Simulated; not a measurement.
# Transmission past a defect: Ir wire along [110], 3 atoms a period, Fe placed on top of one Ir

What does the defect do to the conductance?

Calculated with an electronic-structure code; DFT PBE, plane waves, PAW; relaxation of a wire's period, in the first sound run; inputs show where later runs differ.

## (1) Starting point

The cell holds 3 atoms: 3 Ir. Cell: a = 8.735 Å, b = 9.537 Å, c = 2.737 Å, α = 90.0°, β = 90.0°, γ = 90.0°. Vacuum lies along a and b. The structure's axis is c.

## (2) Relaxation of atoms and period

Band widths follow the bond lengths, so the wire is relaxed first. The atoms and the third cell vector are free; the box across stays fixed as vacuum. Moments are seeded so that a magnetic state can form if it lies lower. A Fermi-Dirac smearing is set since the result may be a metal. The pressure printed is a third of the stress's trace over the whole box, vacuum included; only the stress along the axis is relaxed.

input.yaml reads:

```yaml
crystal:
  lattice:
    - [8.735, 0.0, 0.0]
    - [0.0, 9.537, 0.0]
    - [0.0, 0.0, 2.7365032432]
  atoms:
    - { symbol: Ir, position: [0.389238695, 0.356506239, 0.0], spin: 0.8 }
    - { symbol: Ir, position: [0.610761305, 0.499973956, 0.5], spin: 0.8 }
    - { symbol: Ir, position: [0.389238695, 0.643441674, 0.0], spin: 0.8 }
magnetization:
  spin_polarized: true
kpoints:
  mp_grid: { grid: [1, 1, 30] }
scf:
  occupations: { method: fermi_dirac, width: 0.05 }
hamiltonian:
  xc: pbe
relax:
  cell: { fix: [a, b, alpha, beta, gamma] }
  max_steps: 60
```

Run with:

```
> dft run input.yaml --threads 4 --pin off --max-ram 16384MiB --backend cpu --events-out ev --progress --plain --runs-dir out
```

Numbers of over 12 decimals in the logs are rounded to 6 here.

The log of the run:

```text
Engine: dft, aarch64-unknown-linux-gnu
Pseudopotentials: kind: paw
Pseudopotential: Ir, paw, valence charge 17, recommended cutoff 420 eV (normal), Ir.paw
Functional definition: PBE
  parameter kappa = 0.804
  parameter beta = 0.066725
  exchange = pbe_x(kappa = kappa, mu = beta*pi^2/3)
  correlation = pbe_c(beta = beta)
Crystal: 3 atoms, lattice volume = 227.966 Å³
Basis set: ecut = 420 eV, 4483 PW (Γ), exchange–correlation on 120×128×40 points (8 copies of the dense FFT grid, shifted against one another)
Bands: 33, of which v1, the nominal top of the filled ones, is band 26 counted from 1 (25 counted from 0)
Symmetry: 4 space group operations
Space group: Pmm2 (ITA 25), of the structure as read, at distance tolerance 6.1e-5 Å
Magnetic group: BNS 25.57 (UNI 155), of the structure as read, at distance tolerance 6.1e-5 Å
k-points: 16 of 30
Non-local potential: Ir, projectors of the file, l = 0: 3, l = 1: 2, l = 2: 2, l = 3: 1
PAW form: soft (Blöchl's): semilocal exchange-correlation on the pseudo side does not see the compensation charge
PAW one-centre angular grid: Ir, 590 points (default); XC on 64 Gauss nodes
Initial density: superposition of atomic densities (neutral atoms: chi_scale 0, normalization atom)
Starting moments: Σ|m| = 2.4 μB on 3 of 3 sites
Initial wavefunctions: pseudopotential atomic-orbital guess
Functional: x = pbe(κ = 0.804, μ = 0.219515), c = pbe(β = 0.066725)
SCF iter   1: F=—  HF=-35797.259529 eV  |F-HF|=—  |Δ(HF+E_count)|=         —  Δρ=1.41e-2 (↑1.19e-2 ↓1.41e-2)  dr2=3.10e0  dr2_m=4.08e-2  M=2.254 μB ∫|m|=2.260 μB  β_m=0.30  ethr=3.10e-3  ⟨swp⟩=6.9  Hψ=4540  notcnv=0
Mixer restart at iter 1: flushing history
preconditioner: auto → LDOS  [metal: Δε(μ)=0.010 eV  Ē_g=4.973 eV  σ=0.050 eV  W_gap=0.05  n_scr=30 (ndim 8)  ℏωp=12.8 eV  f_vac=0.603  D(μ)=10.84/eV (n_scr^D=98)]
spin=Collinear: LDOS preconditioning applied to the charge; magnetization (m = ρ↑ − ρ↓) channel mixes plain (no charge-response kernel on spin).
SCF iter   2: F=—  HF=-35797.253290 eV  |F-HF|=—  |Δ(HF+E_count)|=   6.24e-3  Δρ=8.50e-3 (↑7.67e-3 ↓8.50e-3)  dr2=6.55e-1  dr2_m=2.57e-2  M=2.258 μB ∫|m|=2.267 μB  β_m=0.41  ethr=3.10e-3  ⟨swp⟩=2.0  Hψ=1913  notcnv=0  defer=19
SCF iter   3: F=—  HF=-35797.547884 eV  |F-HF|=—  |Δ(HF+E_count)|=   2.95e-1  Δρ=4.23e-3 (↑3.85e-3 ↓4.23e-3)  dr2=7.34e-2  dr2_m=8.64e-3  M=2.254 μB ∫|m|=2.276 μB  β_m=0.69  ethr=1.28e-3  ⟨swp⟩=2.0  Hψ=1700  notcnv=0  defer=19
SCF iter   4: F=—  HF=-35797.686121 eV  |F-HF|=—  |Δ(HF+E_count)|=         —  Δρ=2.30e-3 (↑1.70e-3 ↓2.30e-3)  dr2=1.41e-2  dr2_m=6.20e-3  M=2.170 μB ∫|m|=2.214 μB  β_m=0.69  ethr=1.44e-4  ⟨swp⟩=2.7  Hψ=1903  notcnv=0  defer=20
SCF iter   5: F=—  HF=-35797.688421 eV  |F-HF|=—  |Δ(HF+E_count)|=   2.30e-3  Δρ=1.13e-3 (↑8.14e-4 ↓1.13e-3)  dr2=1.18e-3  dr2_m=1.69e-3  M=2.188 μB ∫|m|=2.235 μB  β_m=0.84  ethr=2.77e-5  ⟨swp⟩=2.2  Hψ=1757  notcnv=0  defer=21
SCF iter   6: F=—  HF=-35797.690649 eV  |F-HF|=—  |Δ(HF+E_count)|=   2.23e-3  Δρ=3.92e-4 (↑2.77e-4 ↓3.92e-4)  dr2=5.08e-4  dr2_m=1.48e-4  M=2.214 μB ∫|m|=2.264 μB  β_m=0.81  ethr=2.31e-6  ⟨swp⟩=2.4  Hψ=2227  notcnv=0  defer=21
SCF iter   7: F=—  HF=-35797.690716 eV  |F-HF|=—  |Δ(HF+E_count)|=   6.66e-5  Δρ=2.53e-4 (↑2.53e-4 ↓2.17e-4)  dr2=4.64e-5  dr2_m=1.04e-4  M=2.238 μB ∫|m|=2.290 μB  β_m=0.91  ethr=9.96e-7  ⟨swp⟩=2.3  Hψ=1819  notcnv=0  defer=21
SCF iter   8: F=—  HF=-35797.690832 eV  |F-HF|=—  |Δ(HF+E_count)|=   1.17e-4  Δρ=1.34e-4 (↑1.34e-4 ↓1.13e-4)  dr2=3.65e-5  dr2_m=2.60e-5  M=2.275 μB ∫|m|=2.328 μB  β_m=0.91  ethr=9.10e-8  ⟨swp⟩=3.0  Hψ=2305  notcnv=0  defer=21
SCF iter   9: F=—  HF=-35797.690843 eV  |F-HF|=—  |Δ(HF+E_count)|=   1.03e-5  Δρ=6.86e-5 (↑6.17e-5 ↓6.86e-5)  dr2=1.62e-5  dr2_m=6.78e-6  M=2.298 μB ∫|m|=2.351 μB  β_m=0.92  ethr=7.15e-8  ⟨swp⟩=2.0  Hψ=1802  notcnv=0  defer=21
SCF iter  10: F=—  HF=-35797.690847 eV  |F-HF|=—  |Δ(HF+E_count)|=   4.68e-6  Δρ=3.62e-5 (↑3.62e-5 ↓3.46e-5)  dr2=2.39e-6  dr2_m=2.19e-6  M=2.311 μB ∫|m|=2.366 μB  β_m=0.96  ethr=3.18e-8  ⟨swp⟩=2.4  Hψ=1852  notcnv=0  defer=21
SCF iter  11: F=—  HF=-35797.690849 eV  |F-HF|=—  |Δ(HF+E_count)|=   1.72e-6  Δρ=1.94e-5 (↑1.94e-5 ↓1.20e-5)  dr2=1.15e-6  dr2_m=3.92e-7  M=2.318 μB ∫|m|=2.373 μB  β_m=0.97  ethr=4.68e-9  ⟨swp⟩=2.2  Hψ=1906  notcnv=0  defer=21
SCF iter  12: F=—  HF=-35797.690849 eV  |F-HF|=—  |Δ(HF+E_count)|=   2.07e-7  Δρ=7.55e-6 (↑7.42e-6 ↓7.55e-6)  dr2=1.36e-7  dr2_m=9.08e-8  M=2.321 μB ∫|m|=2.376 μB  β_m=0.99  ethr=2.25e-9  ⟨swp⟩=2.4  Hψ=1890  notcnv=0  defer=21
SCF iter  13: F=—  HF=-35797.690849 eV  |F-HF|=—  |Δ(HF+E_count)|=   1.14e-7  Δρ=2.65e-6 (↑2.65e-6 ↓2.39e-6)  dr2=2.61e-8  dr2_m=8.37e-9  M=2.322 μB ∫|m|=2.377 μB  β_m=0.99  ethr=2.66e-10  ⟨swp⟩=2.0  Hψ=1819  notcnv=0  defer=21
SCF iter  14: F=-35797.690849 eV  HF=-35797.690849 eV  |F-HF|=7.71e-9  |Δ(HF+E_count)|=   1.25e-8  Δρ=1.30e-6 (↑9.97e-7 ↓1.30e-6)  dr2=1.09e-8  dr2_m=8.07e-10  M=2.322 μB ∫|m|=2.377 μB  ethr=5.11e-11  ⟨swp⟩=2.0  Hψ=3799  notcnv=0
SCF 1 converged in 14 iterations: F = -35797.690849 eV  dr2 = 1.09e-8
  greatest PAW one-centre occupation: 1.000 electrons in one spin orbital (limit 2), on the Ir atom at site 1 (counted from 0), in its partial waves of l = 0
relax step   1: F+E_penalty+E_count = -35797.69084944 eV  Δ(F+E_penalty+E_count) = +0.000e0 eV  max|allowed force component| = 2.908e0 eV/Å  Δτ_max = 0.0000 Å  P = -6.184 GPa  Ω = 227.966 Å³  fix = [a, b, alpha, beta, gamma]  reactions: a -4.018, b -5.122 GPa  (14 SCF iters, dr2 threshold 1.00e-7 eV, accepted)
Crystal: 3 atoms, lattice volume = 221.118 Å³
Basis set: ecut = 420 eV, 4355 PW (Γ), exchange–correlation on 120×128×40 points (8 copies of the dense FFT grid, shifted against one another)
Initial density: handed on by an earlier stage of this run
Starting moments: Σ|m| = 2.4 μB on 3 of 3 sites; this step starts from the density that it was given
Initial wavefunctions: those handed on with the density
iter 1 solved again at ethr=9.96e-4 eV; its pass at ethr=3.10e-3 eV (dr2=5.08e-1 eV) is discarded
SCF iter   1: F=—  HF=-35798.601279 eV  |F-HF|=—  |Δ(HF+E_count)|=         —  Δρ=1.49e-2 (↑1.49e-2 ↓1.43e-2)  dr2=5.21e-1  dr2_m=2.24e-1  M=1.140 μB ∫|m|=1.200 μB  β_m=0.30  ethr=9.96e-4  ⟨swp⟩=1.1  Hψ=5727  notcnv=0
preconditioner: auto → LDOS  [metal: Δε(μ)=0.035 eV  Ē_g=5.987 eV  σ=0.050 eV  W_gap=0.17  n_scr=30 (ndim 8)  ℏωp=13.0 eV  f_vac=0.650  D(μ)=5.16/eV (n_scr^D=26)]
spin=Collinear: LDOS preconditioning applied to the charge; magnetization (m = ρ↑ − ρ↓) channel mixes plain (no charge-response kernel on spin).
[...]
relax step   6: F+E_penalty+E_count = -35798.87598538 eV  Δ(F+E_penalty+E_count) = -1.787e-3 eV  max|allowed force component| = 2.288e-1 eV/Å  Δτ_max = 0.0221 Å  P = +0.442 GPa  Ω = 207.009 Å³  energy of the carried Pulay correction = +1.863e-3 eV  fix = [a, b, alpha, beta, gamma]  reactions: a +0.304, b +0.450 GPa  (12 SCF iters, dr2 threshold 3.00e-7 eV, accepted)
[...]
relax step   7: F+E_penalty+E_count = -35798.87839182 eV  Δ(F+E_penalty+E_count) = -2.406e-3 eV  max|allowed force component| = 2.408e-2 eV/Å  Δτ_max = 0.0087 Å  P = +0.055 GPa  Ω = 207.386 Å³  energy of the carried Pulay correction = +1.828e-3 eV  fix = [a, b, alpha, beta, gamma]  reactions: a -0.010, b +0.207 GPa  (9 SCF iters, dr2 threshold 3.00e-7 eV, accepted)
[...]
relax step   8: F+E_penalty+E_count = -35798.87848980 eV  Δ(F+E_penalty+E_count) = -9.798e-5 eV  max|allowed force component| = 9.032e-3 eV/Å  Δτ_max = 0.0037 Å  P = +0.044 GPa  Ω = 207.050 Å³  energy of the carried Pulay correction = +1.860e-3 eV  fix = [a, b, alpha, beta, gamma]  reactions: a -0.042, b +0.145 GPa  (11 SCF iters, dr2 threshold 3.62e-8 eV, accepted)
Basis set: ecut = 420 eV, 3999 PW (Γ), exchange–correlation on 120×128×36 points (8 copies of the dense FFT grid, shifted against one another)
Initial wavefunctions: pseudopotential atomic-orbital guess (no wavefunctions were taken with the density)
iter 1 solved again at ethr=3.85e-6 eV; its pass at ethr=3.10e-3 eV (dr2=1.97e-3 eV) is discarded
SCF iter   1: F=—  HF=-35798.874731 eV  |F-HF|=—  |Δ(HF+E_count)|=         —  Δρ=1.14e-4 (↑1.14e-4 ↓1.14e-4)  dr2=2.59e-5  dr2_m=2.73e-11  M=-0.000 μB ∫|m|=0.000 μB  β_m=0.65  ethr=3.85e-6  ⟨swp⟩=3.0  Hψ=7294  notcnv=0
eigensolver tolerance schedule: the retry pair's looser diagonalisation over-reported the residual by 74.93 of it (diagonalisation noise at 0.10 of the residual, at the tolerance the schedule requests for it); recorded, not acted on — ethr = c·dr2/N_el stays at c = 1.0e-1
preconditioner: auto → LDOS  [metal: Δε(μ)=0.047 eV  Ē_g=5.862 eV  σ=0.050 eV  W_gap=0.23  n_scr=16 (ndim 8)  ℏωp=13.4 eV  f_vac=0.625  D(μ)=5.89/eV (n_scr^D=36)]
spin=Collinear: LDOS preconditioning applied to the charge; magnetization (m = ρ↑ − ρ↓) channel mixes plain (no charge-response kernel on spin).
SCF iter   2: F=—  HF=-35798.874880 eV  |F-HF|=—  |Δ(HF+E_count)|=   1.49e-4  Δρ=3.67e-5 (↑3.67e-5 ↓3.67e-5)  dr2=1.83e-6  dr2_m=1.38e-11  M=-0.000 μB ∫|m|=0.000 μB  β_m=0.56  ethr=5.08e-8  ⟨swp⟩=2.9  Hψ=2072  notcnv=0
SCF iter   3: F=—  HF=-35798.874883 eV  |F-HF|=—  |Δ(HF+E_count)|=   2.54e-6  Δρ=1.10e-5 (↑1.10e-5 ↓1.10e-5)  dr2=5.02e-7  dr2_m=7.09e-12  M=-0.000 μB ∫|m|=0.000 μB  β_m=0.58  ethr=3.59e-9  ⟨swp⟩=2.0  Hψ=1494  notcnv=0
SCF iter   4: F=—  HF=-35798.874883 eV  |F-HF|=—  |Δ(HF+E_count)|=   2.43e-7  Δρ=3.66e-6 (↑3.66e-6 ↓3.62e-6)  dr2=6.52e-8  dr2_m=4.50e-12  M=-0.000 μB ∫|m|=0.000 μB  β_m=0.60  ethr=9.85e-10  ⟨swp⟩=2.0  Hψ=1457  notcnv=0
SCF iter   5: F=—  HF=-35798.874883 eV  |F-HF|=—  |Δ(HF+E_count)|=   3.47e-8  Δρ=1.26e-6 (↑1.26e-6 ↓1.24e-6)  dr2=1.22e-8  dr2_m=3.24e-12  M=-0.000 μB ∫|m|=0.000 μB  β_m=0.72  ethr=1.28e-10  ⟨swp⟩=2.0  Hψ=1508  notcnv=0
SCF iter   6: F=—  HF=-35798.874883 eV  |F-HF|=—  |Δ(HF+E_count)|=   7.84e-9  Δρ=2.65e-7 (↑2.65e-7 ↓2.47e-7)  dr2=7.93e-10  dr2_m=1.82e-12  M=-0.000 μB ∫|m|=0.000 μB  β_m=0.76  ethr=2.39e-11  ⟨swp⟩=2.0  Hψ=1485  notcnv=0
SCF iter   7: F=—  HF=-35798.874883 eV  |F-HF|=—  |Δ(HF+E_count)|=  9.17e-10  Δρ=9.99e-8 (↑9.99e-8 ↓8.39e-8)  dr2=8.86e-11  dr2_m=3.13e-12  M=-0.000 μB ∫|m|=0.000 μB  β_m=0.73  ethr=1.55e-12  ⟨swp⟩=2.2  Hψ=1675  notcnv=0
SCF iter   8: F=—  HF=-35798.874883 eV  |F-HF|=—  |Δ(HF+E_count)|=  2.91e-11  Δρ=5.15e-8 (↑4.74e-8 ↓5.15e-8)  dr2=9.28e-12  dr2_m=2.81e-12  M=-0.000 μB ∫|m|=0.000 μB  β_m=0.76  ethr=1.00e-12  ⟨swp⟩=2.0  Hψ=1371  notcnv=0
SCF iter   9: F=-35798.874883 eV  HF=-35798.874883 eV  |F-HF|=7.28e-12  |Δ(HF+E_count)|=    0.00e0  Δρ=2.56e-8 (↑2.56e-8 ↓1.77e-8)  dr2=3.17e-12  dr2_m=5.55e-13  M=-0.000 μB ∫|m|=0.000 μB  ethr=1.00e-12  ⟨swp⟩=5.0  Hψ=4689  notcnv=0
the starting moments were not kept: the SCF closed with an absolute magnetisation of 3.5e-5 μB, where they sum to 2.4 μB in size (3 sites). That is at most 0.1 of that sum.
SCF 9 converged in 9 iterations: F = -35798.874883 eV  dr2 = 3.17e-12
relax step   9: F+E_penalty+E_count = -35798.87488312 eV  Δ(F+E_penalty+E_count) = +3.607e-3 eV  max|allowed force component| = 9.457e-3 eV/Å  Δτ_max = 0.0000 Å  P = +0.053 GPa  Ω = 207.050 Å³  fix = [a, b, alpha, beta, gamma]  reactions: a -0.036, b +0.149 GPa  stress off target by 4.50e-2 GPa on what of the cell is left free  SCF on the basis re-selected at this cell (its energy is not comparable with the rows above)  (9 SCF iters)
basis re-selected at this cell: Δ(F+E_penalty+E_count) = +3.607e-3 eV, ΔP = +0.008 GPa vs the last step (what re-selecting the basis moved, of the pressure what is left beyond the Pulay correction that the steps carried, after the strain that the cell walked since its last selection, with what the two solves' SCF thresholds leave and, on support functions, any second-order correction that the steps lacked; it is no measure of the basis error at this ecutwfc). The dense FFT grid was sized anew with the basis: this SCF ran on 60×64×18 points, the steps before it on 60×64×20, so part of this shift can come from that change (see relax.cell in the input reference). [rest of the remark cut]
SCF converged after 9 iterations
Magnetization: -0.0000 μB (25.5000 up, 25.5000 down)
Absolute magnetization: 0.0000 μB (∫|ρ↑−ρ↓|, with the PAW one-centre terms)
Spin contamination: 0.0000 ħ² per cell (⟨S²⟩ above its minimum at these occupations)
Per-site moments (μB) at R_I (Å): [(-1.2589225516792121e-5, 1.022727), (-1.831280169165801e-6, 1.025237), (-1.2589225517093082e-5, 1.022727)]
Free energy (F): -35798.874883 eV
Harris-Foulkes:  -35798.874883 eV  (|F-HF|=7.28e-12)
Internal energy: -35798.825936 eV  (E = F + TS)
E sigma→0 (E₀):  -35798.850410 eV
Entropy (-TS):   -0.048947 eV (-16.316 meV/atom)
Fermi energy:    1.015615 eV
--- Per-component energies (eV) ---
  E_band       = -1451.475592
  E_kinetic    = 1862.776707
  E_local      = -18549.598422  (includes V_loc(G=0)·N_el)
  E_nonlocal   = 224.925800
  E_hartree    = 8298.980626
  E_xc         = -795.859389
  E_vxc        = -888.961832  (∫ρ·V_xc dr)
  E_paw        = -27672.177117  (= ΣΔE_a)
  E_vpaw       = -698.579235  (= ΣTr[D̂ρ^β])
  E_aug_tail   = 0.000189  (compensation charges beyond the density's cutoff)
  E_ewald      = 832.125669
  E_smearing   = -0.048947  (= −TS)
  E_closure    = -0.000000  (closes the sum)
  Σ components = -35798.874883   (vs F -35798.874883, Δ=0.00e0)
--- Forces (eV/Å), atoms counted from 1 ---
  atom   1  Ir     0.00133734     0.00945749     0.00000000
  atom   2  Ir    -0.00267057     0.00000000     0.00000000
  atom   3  Ir     0.00133734    -0.00945749     0.00000000
  max |Σ_I F_I| component: 4.11e-6 eV/Å
--- Stress (GPa, compression-positive) ---
       -0.036325       0.000000       0.000000
        0.000000       0.149461       0.000000
        0.000000       0.000000       0.045043
  P = ⅓ Tr σ = 0.0527 GPa (0.527 kbar)
--- Relaxed structure (8 steps of the walk, 8 accepted, 1 SCFs on fresh bases) ---
  F+E_penalty+E_count = -35798.87488312 eV   max|allowed force component| = 9.457e-3 eV/Å   (the final SCF, on the basis selected at the relaxed cell)
  cell:  # Å, volume = 207.0498 Å³
    - [8.735, 0.0, 0.0]
    - [0.0, 9.537, 0.0]
    - [0.0, 0.0, 2.485422]
  atoms:
    - { symbol: Ir, position: [0.388449, 0.369989, 0.0] }
    - { symbol: Ir, position: [0.612340, 0.499974, 0.5] }
    - { symbol: Ir, position: [0.388449, 0.629959, 0.0] }
```

It took 1.8 min on 4 threads of Arm Neoverse V1, shared host; peak memory 0.59 GiB.

Relaxation path:

```
step  energy less that of the first step (eV)  largest force component (eV/Å)  pressure (GPa)  volume (Å³)
   1                                   0.0000                          2.9083           -6.18       227.97
   2                                  -0.8235                          2.6897            2.14       221.12
   3                                  -1.1334                          0.6667           -1.34       212.14
   4                                  -1.1829                          0.2450           -0.19       207.89
   5                                  -1.1833                          0.1570           -0.14       208.01
   6                                  -1.1851                          0.2288            0.44       207.01
   7                                  -1.1875                          0.0241            0.06       207.39
   8                                  -1.1876                          0.0090            0.04       207.05
  9*                                  -1.1840                          0.0095            0.05       207.05
```

Relaxation steps marked * repeat the geometry before them on a plane-wave basis chosen anew for their cell, so energy and pressure can jump there.

Forces are held to the 4 operations that the run works with; a distortion that breaks them can't arise in this run.

```
cell as run  before  after  change
      c (Å)   2.737  2.485  -9.2 %
```

The atoms that moved most (Å, along periodic axes as changes of fractional coordinates times the final cell, across vacuum about the mean position):

```
atom      dx      dy     dz  length
 Ir3  -0.007  -0.129  0.000   0.129
 Ir1  -0.007   0.129  0.000   0.129
 Ir2   0.014   0.000  0.000   0.014
```

Final coordinates:

```
Ir
1.0
     8.73500    0.00000    0.00000
     0.00000    9.53700    0.00000
     0.00000    0.00000    2.48542
Ir
3
Direct
  0.38845 0.36999 0.00000
  0.61234 0.49997 0.50000
  0.38845 0.62996 0.00000
```

This step gave:

```
energy at zero smearing    : -35798.8504 eV
cell length along the wire : 2.485 Å
```

The cell's length comes to 2.485 Å with no moment.

(Part 1 of 5 ends here.)

[Logs are printed without paths, hosts, clocks, repeated set-up lines and the standing remarks that a program may print on its own settings, such as how far it seeks lower states.]

[Hosts, paths, dates, database ids (printed as entryN), source tags and the programs' standing remarks are cut or masked in the printed files.]
